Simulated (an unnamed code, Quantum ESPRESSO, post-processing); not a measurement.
# Charging K(110), 4 layers, one monolayer of S on longbridge sites, part 4 of 6

Aim: potential against charge for K(110), 4 layers, one monolayer of S on longbridge sites facing a metal electrode, and the capacitance that follows.

Quantum ESPRESSO 7.5; plane-wave DFT, PBE, GBRV ultrasoft pseudopotentials; geometry by the unnamed code with PAW datasets.

So far. Step 8 (Self-consistent run: charge 0.116 e): The electrode's potential over the Fermi level goes from 6.416 to 10.322 eV, the far face's from 2.333 to 2.330 eV. Step 8 (Self-consistent run: charge 0.116 e): Gauss's law asks for a slope of 180.95 q/A = 1.085 eV/Å in the gap; the run gives 1.086.

**9. Potential against charge, and the capacitance**

Numbers from this step:

| Quantity | Value |
| --- | --- |
| mean capacitance (straight-line fit) | 1.258 μF/cm² |
| effective gap ε₀/C | 7.041 Å |

The electrode's potential less the Fermi level by charge of the slab:

| charge of the slab (1e13 e/cm²) | electrode's potential less the Fermi level (eV) |
| --- | --- |
| -1.50 | 0.787 |
| 0.00 | 2.61 |
| 1.50 | 4.50 |
| 3.00 | 6.42 |
| 6.00 | 10.3 |

The differential capacitance by charge of the slab:

```
charge of the slab (1e13 e/cm²)  differential capacitance (μF/cm²)
                          -0.75                               1.32
                           0.75                               1.27
                           2.25                               1.25
                           4.50                               1.23
```

**10. Self-consistent run: constant Fermi level -5.0 eV**

GC-SCF turns the question round: the Fermi level is set (gcscf_mu, against the electrode) and the charge is found.

File mu0.in:

```
&control
  prefix = 'mu0'
  outdir = './out'
  pseudo_dir = './pseudo'
  calculation = 'scf'
  tprnfor = .true.
/
&system
  ibrav = 0
  nat = 5
  ntyp = 2
  ecutwfc = 40
  ecutrho = 200
  occupations = 'smearing'
  smearing = 'mv'
  degauss = 0.02
  assume_isolated = 'esm'
  esm_bc = 'bc3'
  lgcscf = .true.
  gcscf_mu = -5.0
  gcscf_conv_thr = 0.001
/
&electrons
  conv_thr = 1e-09
  mixing_beta = 0.2
  electron_maxstep = 160
  mixing_mode = 'TF'
  diagonalization = 'rmm-davidson'
  diago_rmm_conv = .false.
  diago_full_acc = .true.
/
ATOMIC_SPECIES
  K   39.0983  k_pbe_v1.4.uspp.F.UPF
  S   32.0600  s_pbe_v1.4.uspp.F.UPF
CELL_PARAMETERS angstrom
  3.69816846560000 -2.61500000000000 0.00000000000000
  3.69816846560000 2.61500000000000 0.00000000000000
  0.00000000000000 0.00000000000000 29.09450539680000
ATOMIC_POSITIONS crystal
  K   0.000000000000 0.000000000000 -0.157949091791
  K   0.500000000000 0.500000000000 -0.030840264391
  K   -0.000000000000 -0.000000000000 0.104822417221
  K   0.500000000000 0.500000000000 0.239497135576
  S   0.000000000000 0.000000000000 0.201155627552
K_POINTS automatic
  6 6 1 0 0 0
```

The run is started by

```sh
$ OMP_NUM_THREADS=1 mpirun -n 4 pw.x -nk 2 -in mu0.in > mu0.out
```

What it wrote:

```text
[banner, memory and clock lines left out]
Program PWSCF v.7.5 starts
[citation notice left out]

[...]
Message from routine iosys:
[...]
Message from routine setup:
[...]
bravais-lattice index     =            0
     lattice parameter (alat)  =       8.5592  a.u.
     unit-cell volume          =    3797.4841 (a.u.)^3
     number of atoms/cell      =            5
     number of atomic types    =            2
     number of electrons       =        42.00
     number of Kohn-Sham states=           25
     kinetic-energy cutoff     =      40.0000  Ry
     charge density cutoff     =     200.0000  Ry
     scf convergence threshold =      1.0E-09
     mixing beta               =       0.2000
     number of iterations used =            8  TF        mixing
     Exchange-correlation=  SLA  PW   PBX  PBC
                           (   1   4   3   4   0   0   0)

     Effective Screening Medium Method
     Boundary Conditions: Vacuum-Slab-Metal
     total charge in unit cell        =   0.0000
     grid points for fit at edges     =        4

     >>>>> Grand-Canonical SCF is activated <<<<<
     Initial Total Charge  =     0.000000 e
     Target Fermi Energy   =    -5.000000 eV
     Thr. of Fermi Energy  =     0.001000 eV
     Wave-shift of Kerker  =     0.400000 bohr^-1
     Wave-shift of Hartree =     1.500000 bohr^-1
     Mixing Rate of Fermi  =     0.050000

[...]
PseudoPot. # 1 for K  read from file:
     ./pseudo/k_pbe_v1.4.uspp.F.UPF
     Pseudo is Ultrasoft + core correction, Zval =  9.0
     Generated by new atomic code, or converted to UPF format
     Using radial grid of  841 points,  6 beta functions with:
                l(1) =   0
                l(2) =   0
                l(3) =   1
                l(4) =   1
                l(5) =   2
                l(6) =   2
     Q(r) pseudized with  6 coefficients,  rinner =    1.500   1.500   1.500
                                                       1.500   1.500

     PseudoPot. # 2 for S  read from file:
     ./pseudo/s_pbe_v1.4.uspp.F.UPF
     Pseudo is Ultrasoft + core correction, Zval =  6.0
     Generated by new atomic code, or converted to UPF format
     Using radial grid of  907 points,  6 beta functions with:
                l(1) =   0
                l(2) =   0
                l(3) =   1
                l(4) =   1
                l(5) =   2
                l(6) =   2
     Q(r) pseudized with  8 coefficients,  rinner =    1.300   1.300   1.300
                                                       1.300   1.300

     atomic species   valence    mass     pseudopotential
     K                 9.00    39.09830     K ( 1.00)
     S                 6.00    32.06000     S ( 1.00)

      4 Sym. Ops. (no inversion) found

[...]
number of k points=    13  Marzari-Vanderbilt smearing, width (Ry)=  0.0200
[...]
Dense  grid:   181459 G-vectors     FFT dimensions: (  40,  40, 250)

     Smooth grid:   129743 G-vectors     FFT dimensions: (  36,  36, 225)

     Initial potential from superposition of free atoms

     starting charge      39.9863, renormalised to      42.0000

     negative rho (up, down):  1.896E-04 0.000E+00
     Starting wfcs are   36 randomized atomic wfcs

     Self-consistent Calculation

     iteration #  1     ecut=    40.00 Ry     beta= 0.20
     Davidson diagonalization with overlap
     c_bands:  2 eigenvalues not converged
     c_bands:  2 eigenvalues not converged
     c_bands:  3 eigenvalues not converged
     c_bands:  4 eigenvalues not converged
     c_bands:  3 eigenvalues not converged
     c_bands:  6 eigenvalues not converged
     c_bands:  4 eigenvalues not converged
     ethr =  1.00E-05,  avg # of iterations =180.0

     negative rho (up, down):  4.079E-03 0.000E+00

     total energy              =    -242.60545952 Ry
     estimated scf accuracy    <       1.41837437 Ry

     total charge of GC-SCF    =      -0.04156172 e
     the Fermi energy          =     -11.11207606 eV
                        (error :       6.11207606 eV)

     iteration #  2     ecut=    40.00 Ry     beta= 0.20
[...]
c_bands:  1 eigenvalues not converged
     c_bands:  2 eigenvalues not converged
     c_bands:  2 eigenvalues not converged
     c_bands:  4 eigenvalues not converged
     c_bands:  1 eigenvalues not converged
     c_bands:  4 eigenvalues not converged
     c_bands:  1 eigenvalues not converged
[...]
negative rho (up, down):  3.924E-03 0.000E+00

[...]
total energy              =    -253.03318043 Ry
     estimated scf accuracy    <       0.37996592 Ry

     total charge of GC-SCF    =      -0.02854361 e
     the Fermi energy          =       1.87588863 eV
                        (error :       6.87588863 eV)

     iteration #  3     ecut=    40.00 Ry     beta= 0.20
     RMM-DIIS diagonalization
     c_bands:  4 eigenvalues not converged
     c_bands:  4 eigenvalues not converged
     c_bands:  2 eigenvalues not converged
     c_bands:  4 eigenvalues not converged
     c_bands:  3 eigenvalues not converged
     c_bands:  2 eigenvalues not converged
     c_bands:  5 eigenvalues not converged
[...]
negative rho (up, down):  3.002E-03 0.000E+00

[...]
total energy              =    -252.41133058 Ry
     estimated scf accuracy    <       0.25151560 Ry

     total charge of GC-SCF    =      -0.01498524 e
     the Fermi energy          =      -0.35607900 eV
                        (error :       4.64392100 eV)

     iteration #  4     ecut=    40.00 Ry     beta= 0.20
     RMM-DIIS diagonalization
     c_bands:  4 eigenvalues not converged
     c_bands:  4 eigenvalues not converged
     c_bands:  3 eigenvalues not converged
     c_bands:  2 eigenvalues not converged
     c_bands:  3 eigenvalues not converged
     c_bands:  3 eigenvalues not converged
     c_bands:  5 eigenvalues not converged
[...]
negative rho (up, down):  3.250E-03 0.000E+00

[...]
total energy              =    -251.96164531 Ry
     estimated scf accuracy    <       0.12744558 Ry

     total charge of GC-SCF    =       0.00023426 e
     the Fermi energy          =      -2.66787022 eV
                        (error :       2.33212978 eV)

     iteration #  5     ecut=    40.00 Ry     beta= 0.20
[...]
c_bands:  1 eigenvalues not converged
     c_bands:  1 eigenvalues not converged
[...]
negative rho (up, down):  2.109E-03 0.000E+00

[...]
total energy              =    -251.81715397 Ry
     estimated scf accuracy    <       0.23108359 Ry

     total charge of GC-SCF    =       0.00092429 e
     the Fermi energy          =      -5.13694020 eV
                        (error :       0.13694020 eV)

     iteration #  6     ecut=    40.00 Ry     beta= 0.20
     RMM-DIIS diagonalization
     c_bands:  1 eigenvalues not converged
     c_bands:  2 eigenvalues not converged
     c_bands:  2 eigenvalues not converged
     c_bands:  1 eigenvalues not converged
     c_bands:  1 eigenvalues not converged
     c_bands:  1 eigenvalues not converged
     c_bands:  3 eigenvalues not converged
[...]
negative rho (up, down):  1.583E-03 0.000E+00

[...]
total energy              =    -252.20628078 Ry
     estimated scf accuracy    <       0.04471242 Ry

     total charge of GC-SCF    =       0.00438990 e
     the Fermi energy          =      -4.31053979 eV
                        (error :       0.68946021 eV)

[...]
iteration # 47     ecut=    40.00 Ry     beta= 0.20
     RMM-DIIS diagonalization
     c_bands:  1 eigenvalues not converged
     c_bands:  1 eigenvalues not converged
     c_bands:  1 eigenvalues not converged
[...]
negative rho (up, down):  1.214E-05 0.000E+00

[...]
total energy              =    -252.13969565 Ry
     estimated scf accuracy    <          3.2E-09 Ry

     total charge of GC-SCF    =       0.03652002 e
     the Fermi energy          =      -4.99933702 eV
                        (error :       0.00066298 eV)

     iteration # 48     ecut=    40.00 Ry     beta= 0.20
     RMM-DIIS diagonalization
     c_bands:  1 eigenvalues not converged
     c_bands:  1 eigenvalues not converged
     c_bands:  1 eigenvalues not converged
[...]
negative rho (up, down):  2.192E-05 0.000E+00

[...]
total energy              =    -252.13969511 Ry
     estimated scf accuracy    <          8.3E-09 Ry

     total charge of GC-SCF    =       0.03655854 e
     the Fermi energy          =      -4.99948862 eV
                        (error :       0.00051138 eV)

     iteration # 49     ecut=    40.00 Ry     beta= 0.20
     RMM-DIIS diagonalization
     c_bands:  1 eigenvalues not converged
     c_bands:  1 eigenvalues not converged
     c_bands:  1 eigenvalues not converged
[...]
negative rho (up, down):  3.248E-05 0.000E+00

[...]
total energy              =    -252.13968776 Ry
     estimated scf accuracy    <          4.5E-09 Ry

     total charge of GC-SCF    =       0.03658395 e
     the Fermi energy          =      -4.99963002 eV
                        (error :       0.00036998 eV)

     iteration # 50     ecut=    40.00 Ry     beta= 0.20
[...]
c_bands:  1 eigenvalues not converged
     c_bands:  1 eigenvalues not converged
[...]
negative rho (up, down):  6.904E-05 0.000E+00

[...]
End of self-consistent calculation

          k = 0.0000 0.0000 0.0000 ( 16277 PWs)   bands (ev):

   -37.3494 -37.1998 -36.1908 -34.3342 -20.8451 -20.7896 -20.7844 -20.6774
   -20.6516 -20.6426 -19.7236 -19.7134 -19.6244 -17.9542 -17.8185 -17.8011
   -15.0201  -6.9591  -6.2490  -5.7876  -5.0393  -4.8847  -4.8346  -3.8559
    -2.9124

          k = 0.1021 0.1443 0.0000 ( 16245 PWs)   bands (ev):

   -37.3488 -37.1992 -36.1902 -34.3334 -20.8433 -20.8009 -20.7871 -20.6759
   -20.6614 -20.6464 -19.7333 -19.7175 -19.6228 -17.9529 -17.8456 -17.8205
   -14.9443  -6.7022  -6.0486  -5.6464  -5.2946  -4.9545  -4.6642  -3.6290
    -2.6936

[...]
the Fermi energy is    -4.9997 ev

!    total energy              =    -252.13967589 Ry
     estimated scf accuracy    <          3.5E-10 Ry

!    total charge of GC-SCF    =       0.03667820 e
     smearing contrib. (-TS)   =       0.00200826 Ry
     internal energy E=F+TS    =    -252.14168414 Ry

     The total energy is F=E-TS. E is the sum of the following terms:
     one-electron contribution =  -12574.25186161 Ry
     hartree contribution      =    6281.88030432 Ry
     xc contribution           =     -44.44853974 Ry
     ewald contribution        =    6084.69189188 Ry
     pot.stat. contrib. (-muN) =      -0.01347899 Ry

     convergence has been achieved in  50 iterations

     negative rho (up, down):  6.904E-05 0.000E+00

     Forces acting on atoms (cartesian axes, Ry/au):

     atom    1 type  1   force =     0.00000000    0.00000000   -0.00041852
     atom    2 type  1   force =     0.00000000    0.00000000    0.00040206
     atom    3 type  1   force =     0.00000000    0.00000000    0.00058289
     atom    4 type  1   force =     0.00000000    0.00000000    0.00442892
     atom    5 type  2   force =     0.00000000    0.00000000   -0.00444938

     Total force =     0.006332     Total SCF correction =     0.000161

[...]
```

Hardware: 4 MPI ranks of Intel Xeon Platinum 8259CL at 2.50GHz (Skylake/Cascade Lake), shared host.

Numbers from this step:

* Fermi energy: -5.000 eV
* charge found by GC-SCF: 0.03668 e
* vacuum line at the lower end of the cell, over the Fermi level: 2.325 eV
* slope of the potential above: 0.3433 eV/Å
* vacuum line at the upper end of the cell, over the Fermi level: 5.000 eV

Electrostatic potential energy of an electron; zero at the Fermi level. Potential energy, planar mean against z:

z (Å), potential energy, planar mean (eV) and a bar from the least value:
```
      -14       2.33 ########################
      -13       2.33 ########################
      -12       2.33 ########################
      -11       2.33 ########################
      -10       2.32 ########################
       -9       2.31 ########################
       -8       2.27 ########################
       -7       2.05 #######################
       -6       1.14 #####################
       -5      -4.53 #######
       -4      -2.07 #############
       -3       1.67 ######################
       -2       0.76 ####################
       -1      -7.54 
        0       0.14 ###################
        1       1.91 #######################
        2       0.58 ####################
        3      -7.58 
        4       1.75 #######################
        5       3.97 ############################
        6      -3.32 ##########
        7      -5.03 ######
        8       2.28 ########################
        9       3.07 ##########################
       10       3.44 ###########################
       11       3.78 ############################
       12       4.12 ############################
       13       4.47 #############################
       14       4.81 ##############################
```

Gauss's law asks for a slope of 180.95 q/A = 0.343 eV/Å in the gap; the run gives 0.343.

(Continued in part 5 of 6.)

[Logs are printed without paths, hosts, clocks, repeated set-up lines and the standing remarks that a program may print on its own settings, such as how far it seeks lower states.]

[Hosts, paths, dates, database ids (printed as entryN), source tags and the programs' standing remarks are cut or masked in the printed files.]

[Maps of the electrostatic potential energy from the unnamed code leave out the sawtooth potential of an applied field or a dipole correction, so their vacuum need not be flat; planar profiles and work functions include it.]
